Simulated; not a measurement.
## An added Zn started as a split pair with an Al atom in zincblende AlN, 65 atoms, charge +2

All numbers come from an electronic-structure code (PAW, plane waves, no spin–orbit coupling) at the single k point (¼, ¼, ¼) without its symmetry partners. The atoms were relaxed with PBEsol in a fixed cell; other functionals are single points on those atoms unless said otherwise. The valence top and gap of the host come from its small cell on a dense mesh, with the band extrema sought between the mesh points, lined up by the mean potential, PBEsol gap 3.19 eV, HSE06 gap 4.55 eV, r²SCAN gap 3.94 eV. The charge correction uses an assumed dielectric constant of 8.5.

Relaxed structure:

```
Al N Zn
1.0
     8.75544    0.00000    0.00000
     0.00000    8.75544    0.00000
     0.00000    0.00000    8.75544
Al N Zn
32 32 1
Cartesian
  0.0030 8.7549 0.0130
  8.7344 8.7308 4.3910
  8.7430 4.3796 8.7453
  0.0185 4.3922 4.4037
  4.3832 8.7394 8.7454
  4.3956 0.0150 4.4037
  4.3956 4.3921 0.0009
  3.4419 3.4392 3.6166
  2.1775 2.1739 8.7544
  1.9791 1.9754 4.5235
  2.1972 6.5904 8.7457
  2.1914 6.5537 4.3952
  6.5939 2.1936 8.7458
  6.5574 2.1876 4.3953
  6.5840 6.5804 0.0104
  6.6740 6.6705 4.4139
  2.1819 0.0130 2.1889
  2.1941 8.7192 6.6176
  2.0550 4.4552 2.0149
  2.1914 4.3734 6.5618
  6.5998 8.7412 2.1969
  6.5765 0.0126 6.5963
  6.5759 4.3887 2.1694
  6.6253 4.3896 6.6308
  0.0167 2.1784 2.1889
  8.7227 2.1906 6.6177
  8.7445 6.5963 2.1969
  0.0162 6.5730 6.5963
  4.4583 2.0516 2.0153
  4.3770 2.1878 6.5619
  4.3923 6.5723 2.1695
  4.3930 6.6218 6.6307
  1.1028 1.0991 1.1067
  0.9924 0.9889 5.5901
  1.0363 5.5393 1.0437
  1.1056 5.4786 5.4858
  5.5425 1.0330 1.0439
  5.4821 1.1020 5.4858
  5.4812 5.4777 1.1001
  5.7173 5.7139 5.7094
  3.2868 3.2834 1.1606
  3.1796 3.1759 5.4432
  3.2893 7.6753 1.1214
  3.2928 7.6638 5.4705
  7.6790 3.2857 1.1213
  7.6674 3.2893 5.4704
  7.6729 7.6696 1.1126
  7.7102 7.7068 5.5213
  3.2833 1.2134 3.3082
  3.2919 1.0997 7.6790
  3.2510 5.3842 3.2395
  3.2904 5.4683 7.6674
  7.6746 1.1137 3.2993
  7.6651 1.1000 7.6925
  7.6681 5.4707 3.3004
  7.6956 5.4864 7.7038
  1.2171 3.2800 3.3082
  1.1032 3.2883 7.6790
  1.1171 7.6709 3.2993
  1.1034 7.6617 7.6925
  5.3877 3.2475 3.2395
  5.4718 3.2868 7.6675
  5.4742 7.6647 3.3004
  5.4899 7.6921 7.7038
  4.8809 4.8754 4.3772
```

Chemical potentials μ are those of reference phases of the elements at zero temperature by the same functional (the usual solids, diamond for C, grey Sn, and the molecules H2, N2, O2, F2, Cl2, Br2 and S8).

```
functional  E(defect) − E(host) − Σ nμ + q·E_VBM (eV)  monopole (eV)  alignment (eV)  formation energy at E_F = VBM (eV)  moment (μB)              wall time, shared host
    PBEsol                                       1.74           1.10            0.22                                3.06  0 (no spin)  9.9 s on NVIDIA GB300 (relaxation)
     HSE06                                       0.55           1.10            0.24                                1.89  0 (no spin)                14 s on NVIDIA GB300
    r²SCAN                                       1.82           1.10            0.23                                3.15  0 (no spin)                 4 s on NVIDIA GB300
```

**Question.** How does the monopole term follow by hand for this cubic cell?

**Answer.** q²·α·e²/(4πε₀)/(2εL) with the Madelung constant α = 2.837 and e²/4πε₀ = 14.40 eV·Å: 4 × 2.837 × 14.40 / (2 × 8.5 × 8.755) = 1.10 eV.

HSE06 one-electron levels near the gap (the ten most localised at most), from the host's valence top, not corrected for the charge's images:

| level (eV) | spin | filling | atoms sharing it | element of the atom with most weight |
| --- | --- | --- | --- | --- |
| -0.29 | both | 2.00 | 36.1 | spread |
| -0.20 | both | 2.00 | 33.3 | spread |
| -0.06 | both | 2.00 | 27.4 | spread |
| -0.06 | both | 2.00 | 35.1 | spread |
| -0.03 | both | 2.00 | 31.1 | spread |
| 0.02 | both | 2.00 | 16.0 | N |
| 0.10 | both | 2.00 | 36.8 | spread |
| 0.10 | both | 2.00 | 37.8 | spread |

r²SCAN one-electron levels near the gap (the ten most localised at most), from the host's valence top, not corrected for the charge's images:

| level (eV) | spin | filling | atoms sharing it | element of the atom with most weight |
| --- | --- | --- | --- | --- |
| -0.25 | both | 2.00 | 34.0 | spread |
| -0.16 | both | 2.00 | 33.6 | spread |
| -0.04 | both | 2.00 | 26.4 | spread |
| -0.04 | both | 2.00 | 34.9 | spread |
| 0.00 | both | 2.00 | 29.4 | spread |
| 0.05 | both | 2.00 | 16.5 | N |
| 0.12 | both | 2.00 | 35.6 | spread |
| 0.13 | both | 2.00 | 36.8 | spread |

All elements are taken at their own reference at once; growth conditions shift these energies, within the limits that competing phases set.

One k point and a cell of this size can leave errors of several tenths of an eV in such numbers.
